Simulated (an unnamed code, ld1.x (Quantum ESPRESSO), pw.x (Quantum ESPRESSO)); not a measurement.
From atom to crystal: TM potential for phosphorus

ld1.x (Quantum ESPRESSO) 7.5 input, shortened:

```
&input
   title='P', zed=15., rel=1, dft='PBE', iswitch=3,
   config='[Ne] 3s2 3p3 3d-2'
 /
 &inputp
   pseudotype=2, tm=.true., lloc=0,
   nlcc=.false.
 /
3
3P  2  1   3.00   0.00  1.80  1.80  0.0
3D  3  2  -2.00   0.20  1.75  1.75  0.0
3S  1  0   2.00   0.00  1.55  1.55  0.0
 &test
   configts(1)='3s2 3p3'
 /
```

Atomic tests: cutoffs needed: 21 Ry and 50 Ry (the cutoffs (Ry, on a coarse ladder) from which the occupation-weighted sum of valence levels, in a spherical-Bessel basis at the reference potential, stays within 10 and 1 mRy of its value at 400 Ry); ghost test: no extra level below or beside the all-electron valence levels (p, d, s, f tested) (spherical-Bessel basis up to 400 Ry, 20 bohr box); largest excitation error: +48 meV (all-electron minus pseudo) for 3s2 3p0, out of 7 test configurations.

Crystal test: sc P in pw.x 7.5, no spin, 13³ k-points, Fermi–Dirac smearing 0.01 Ry, cutoffs 60/240 Ry. The lattice is a test structure that the element need not adopt, and mesh and smearing are coarse.

pw.x input:

```
&control
  calculation='scf', prefix='x', pseudo_dir='./', outdir='./tmp', tstress=.true., disk_io='none'
/
&system
  ibrav=0, nat=1, ntyp=1, ecutwfc=60, ecutrho=240, nbnd=9,
  occupations='smearing', smearing='fd', degauss=0.01
/
&electrons
  conv_thr=1e-09, mixing_beta=0.4, electron_maxstep=70
/
ATOMIC_SPECIES
P 1.0 P.UPF
CELL_PARAMETERS angstrom
  2.44526365 0.00000000 0.00000000
  0.00000000 2.44526365 0.00000000
  0.00000000 0.00000000 2.44526365
ATOMIC_POSITIONS crystal
P 0.0000 0.0000 0.0000
K_POINTS automatic
13 13 13 0 0 0
```

```bash
pw.x < P.scf.in > P.scf.out
```

How does the run end?

It converges; the pressure is 0.31 GPa against 0.27 GPa from all-electron LAPW.  The log shows:

```
     number of electrons       =         5.00
     number of Kohn-Sham states=            9
     kinetic-energy cutoff     =      60.0000  Ry
     charge density cutoff     =     240.0000  Ry
     scf convergence threshold =      1.0E-09
     Exchange-correlation= PBE
     number of k points=    84  Fermi-Dirac smearing, width (Ry)=  0.0100
     iteration #  1     ecut=    60.00 Ry     beta= 0.40
     total energy              =     -13.18938385 Ry
     estimated scf accuracy    <       0.00509635 Ry
     iteration #  2     ecut=    60.00 Ry     beta= 0.40
     total energy              =     -13.18958084 Ry
     estimated scf accuracy    <       0.00184894 Ry
     iteration #  3     ecut=    60.00 Ry     beta= 0.40
     total energy              =     -13.18959348 Ry
     estimated scf accuracy    <       0.00000055 Ry
     iteration #  4     ecut=    60.00 Ry     beta= 0.40
     total energy              =     -13.18959387 Ry
     estimated scf accuracy    <       0.00000011 Ry
     iteration #  5     ecut=    60.00 Ry     beta= 0.40
     total energy              =     -13.18959390 Ry
     estimated scf accuracy    <          6.5E-09 Ry
     iteration #  6     ecut=    60.00 Ry     beta= 0.40
     total energy              =     -13.18959390 Ry
     estimated scf accuracy    <          1.0E-09 Ry
     iteration #  7     ecut=    60.00 Ry     beta= 0.40
     the Fermi energy is    11.0385 ev
!    total energy              =     -13.18959390 Ry
     estimated scf accuracy    <          1.7E-12 Ry
     smearing contrib. (-TS)   =      -0.00129136 Ry
     The total energy is F=E-TS. E is the sum of the following terms:
     one-electron contribution =       5.15877127 Ry
     hartree contribution      =       0.42158972 Ry
     xc contribution           =      -3.41824142 Ry
     ewald contribution        =     -15.35042210 Ry
     convergence has been achieved in   7 iterations
          total   stress  (Ry/bohr**3)                   (kbar)     P=        3.14
     Message from routine punch:
     Nothing written, as per user request (disk_io='none')
```

Timing: one of the runs behind this needed 1.2 s (wall time) on one thread of Arm Neoverse V2. The machine was shared with other jobs, which can slow a run.
